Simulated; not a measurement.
Theory: DFT PBE, scalar-relativistic, plane waves, PAW. Settings: cutoff 420 eV, Γ-centred meshes spaced at most about 0.3 Å⁻¹, and about 0.25 Å⁻¹ or finer for metals (2π included), Gaussian smearing. Collinear spin in cells that started with moments and kept them past the coarse steps, no spin elsewhere.

These are static total energies at zero pressure.

Two relaxed structures of ZrVSe2:

A. (site moments V 0.5 μB)

Space group P-6m2 (No. 187). a = 4.434 Å, b = 4.434 Å, c = 8.980 Å, α = 90.00°, β = 90.00°, γ = 120.00°
```csv
atom,site,symmetry,x,y,z
Zr,1a,-6m2,0.0000,0.0000,0.0000
V,1e,-6m2,0.6667,0.3333,0.0000
Se,2i,3m.,0.6667,0.3333,0.2483
```

B. (site moments V 1.2 μB)

Space group Imm2 (No. 44). a = 3.525 Å, b = 6.953 Å, c = 6.001 Å, α = 90.00°, β = 90.00°, γ = 90.00°
```tsv
atom	site	symmetry	x	y	z
Zr	2b	mm2	0.5000	0.0000	0.4497
V	2a	mm2	0.0000	0.0000	0.9658
Se	4d	m..	0.0000	0.7434	0.2924
```

Task: Which is lower in energy, and by how much?

Result: B is lower, by 1.08 eV/atom. A has space group P-6m2 (No. 187), 38.2 Å³/atom and no gap on its mesh; B has Zr and V ordered on tungsten carbide sites, space group Imm2 (No. 44), 18.4 Å³/atom and no gap. Counting Se atoms around V and Zr (those within 1.25 times the shortest such distance or 1.15 times the sum of covalent radii), A has Zr 6, V 2 and B has Zr 6, V 6. In A, around Zr lie 3 V at 2.56 Å and 6 Se at 3.40 Å; V has 2 Se at 2.23 Å and 3 Zr at 2.56 Å; Se has 1 V at 2.23 Å. In B, Zr is surrounded by 6 Se at 2.66–2.68 Å, 6 V at 3.40–3.56 Å and 2 Zr at 3.52 Å; V has 6 Se at 2.65–2.66 Å, 6 Zr at 3.40–3.56 Å and 2 V at 3.52 Å; Se has 3 V at 2.65–2.66 Å and 3 Zr at 2.66–2.68 Å. Both come from invented guesses.

Weakly bound directions are ill-defined at this level, which has no dispersion term (P-6m2), and this can change margins and order among such cells. No Hubbard U is applied to the 3d shell of V. Another magnetic order may lie lower. Cells relaxed within their symmetry can be saddle points.

Time and hardware: of two of the runs behind this (PBE cell relaxation; inputs of 4 atoms), the shorter needed 7.8 min of wall time and the longer 11 min, on one thread of AMD EPYC 9R45 (Zen 5). Launch command: `dft run input.yaml --threads 1 --pin off --max-ram 2560MiB --backend cpu --events-out ev --progress --plain --runs-dir out`. The hosts were shared, so the times are rough. The program was a development build.
